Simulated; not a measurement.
**Charge transition levels of Ge started on an Al site in wurtzite AlN**

Supercell of 96 atoms (a = 9.341 Å, b = 10.787 Å, c = 9.967 Å, α = 90.00°, β = 90.00°, γ = 90.00°), the single k point (¼, ¼, ¼) without its symmetry partners, the program with PAW and plane waves, without spin–orbit coupling. Each charge state was relaxed with PBEsol; other functionals are single points on PBEsol atoms; where several starts ran, each row takes the lowest. The valence top and gap of the host come from its small cell on a dense mesh, with the band extrema sought between the mesh points, lined up by the mean potential. Energies hold the monopole and alignment terms (assumed dielectric constant 8.5) and put the Fermi level at the host's valence top.

PBEsol (host gap 4.09 eV):

```
charge  energy less that of q = +1 (eV)  moment (μB)  nearest atoms to the placed atom or the middle of the vacant sites (Å)
    +1                            0.000  0 (no spin)                                          N 1.87, N 1.88, N 1.88, N 1.88
    0*                            4.090          1.0                                          N 1.98, N 2.01, N 2.02, N 2.04
    −1                            7.524  0 (no spin)                                          N 2.02, N 2.02, N 2.03, N 2.70
```

Where do the PBEsol transition levels lie? A level (q/q′) is [E(q′) − E(q)]/(q − q′).

Among the charges computed, from the valence top: (+1/−1) at 3.76 eV.

With a host gap of 5.54 eV, estimate where HSE06 puts the levels of the charges +1, 0, −1.

Among the charges computed, from the valence top: (+1/−1) at 4.77 eV. The state 0 is never the lowest among those computed.

HSE06 (host gap 5.54 eV):

| charge | energy less that of q = +1 (eV) | moment (μB) | nearest atoms to the placed atom or the middle of the vacant sites (Å) |
| --- | --- | --- | --- |
| +1 | 0.000 | 0 (no spin) | N 1.87, N 1.88, N 1.88, N 1.88 |
| 0 | 5.248 | 1.0 | N 1.98, N 2.01, N 2.02, N 2.04 |
| −1 | 9.533 | 0 (no spin) | N 2.02, N 2.02, N 2.03, N 2.70 |

By HSE06 the formation energies against the elements at the valence top are 0.14 eV (q = +1), 5.39 eV (q = 0), 9.67 eV (q = −1). Which of these states is stable with the Fermi level 2.77 eV above the valence top?

E(q) + q·E_F gives 2.91 eV (q = +1), 5.39 eV (q = 0), 6.90 eV (q = −1), so q = +1 (charges beyond the list could lie lower).

* the charge sits partly or wholly in a band of the host, so this cell can't place a level with this state, and a match or miss with it says little.

Semilocal functionals tend to spread a hole or an electron that a hybrid traps, and a hybrid on PBEsol atoms lacks the distortion that traps it.

By PBEsol the host's top filled band at this k point lies 0.20 eV below the valence top and its lowest empty band 0.77 eV above the conduction edge. A charge in those bands shifts the levels by as much, and the point-charge term doesn't apply to it.

Timing: 13 of the runs behind this took 0.7 s to 5.6 min of wall time each (median 22 s), on 2 to 8 threads of Arm Neoverse V2 (where recorded), plus one NVIDIA GB300 GPU for 7 of the runs. Among them: PBEsol single point (3 runs), 0.7 to 31 s each on 7 threads; PBEsol relaxation (2 runs, 96 atoms), 5.6 to 15 s each on one NVIDIA GB300 GPU, with 8 threads; HSE06 single point (7 runs), 11 s to 5.6 min each on 2 to 8 threads, plus one NVIDIA GB300 GPU for 4 of the runs. This isn't a like-for-like benchmark. Some machines were shared, so the times are rough. The program was a development build.
